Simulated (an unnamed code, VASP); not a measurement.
## YN: VASP beside the unnamed code

The input POSCAR:

```
YN
1.0
    0.0000000000      2.5570805706      2.6337218772
    2.5570805706      0.0000000000      2.6337218772
    2.5570805706      2.5570805706      0.0000000000
Y N
1 1
Direct
    0.0000000000      0.0000000000      0.0000000000
    0.2500000000      0.2500000000      0.2500000000
```

The input INCAR.step1:

```
PREC = Accurate
ENCUT = 520
EDIFF = 1E-5
ISMEAR = 0
SIGMA = 0.01
LREAL = F
LASPH = T
NELM = 100
ALGO = Normal
ISIF = 2
LWAVE = T
LCHARG = F
NBANDS = 15
GGA = PE
```

The input INCAR.step2:

```
PREC = Accurate
ENCUT = 520
EDIFF = 1E-7
ISMEAR = 0
SIGMA = 0.01
LREAL = F
LASPH = T
NELM = 100
ALGO = Normal
ISIF = 2
LWAVE = F
LCHARG = F
GGA = PE
LHFCALC = T
HFSCREEN = 0.2079
PRECFOCK = Normal
NBANDS = 15
ISTART = 1
```

The input KPOINTS:

```
regular mesh
0
Gamma
  6 6 6
```

Input for the unnamed code:

```yaml
crystal:
  lattice:
    - [0.0, 2.5570805706, 2.6337218772]
    - [2.5570805706, 0.0, 2.6337218772]
    - [2.5570805706, 2.5570805706, 0.0]
  atoms:
    - { symbol: "Y", position: [0.0, 0.0, 0.0] }
    - { symbol: "N", position: [0.25, 0.25, 0.25] }
kpoints:
  mp_grid: { grid: [6, 6, 6] }
  band_path:
    path:
      - [0.0, 0.0, 0.0]
      - [-0.5, -0.5, 0.0]
      - [-0.375, -0.375, 0.25]
      - [-0.375, 0.0, 0.375]
      - [0.0, 0.0, 0.5]
      - [-0.5, -0.25, 0.25]
      - [0.28125, -0.5, -0.21875]
      - [0.307292, -0.5, -0.192708]
    npoints: 1
hamiltonian:
  xc: hse06
scf:
  occupations: { method: fixed }
  n_extra_bands: 4
output:
  forces: true
  stress: true
  eigenvalues: true
```

Change from the starting cell: biaxial_xy strain -2.9%.

Alike in both runs: task single point; functional HSE06; k mesh 6 × 6 × 6; no spin polarisation.

|  | VASP | unnamed code |
| --- | --- | --- |
| version | VASP 6.6.1 | unnamed code |
| potentials or method | VASP PAW PBE potentials, release 64 (Y_sv, N) | plane waves, PAW |
| plane-wave cutoff (eV) | 520 | 420 |
| occupations | gaussian, width 0.01 eV | fixed |
| valence electrons in the cell | 16 | 16 |

The unnamed code gave:

| Item | Value |
| --- | --- |
| gap on the k mesh at the Fermi level (eV) | 3.19 |
| pressure (GPa) | 6.7 |
| largest component of the traceless stress (GPa) | 0.61 |

Problem. What did VASP give for the same quantities?

Solution. gap on the k mesh at the Fermi level (eV): 3.17; pressure (GPa): 6.4; largest component of the traceless stress (GPa): 0.62.

The unnamed code warned: «stress_exchange_threshold_loose».

Caveats: the PAW data sets were made with another functional, which shifts forces and pressure a little (VASP). A k mesh can miss the band edges.

Run times:

|  | VASP | unnamed code |
| --- | --- | --- |
| wall time | not given | 37 s |
| run on | 1 core | 4 threads |
| processor | Intel Xeon Platinum 8488C (Sapphire Rapids) | not recorded |
| launch command | `mpirun -np 1 vasp_std > vasp.out` | `dft run input.yaml --threads 4 --pin off --max-ram 3686MiB --backend cpu --events-out ev --progress --plain --runs-dir out` |

Each run was timed once on a host shared with other jobs, which can slow it. A run may also have computed things that aren't shown. The unnamed code was a development build. These times show the scale of the cost.
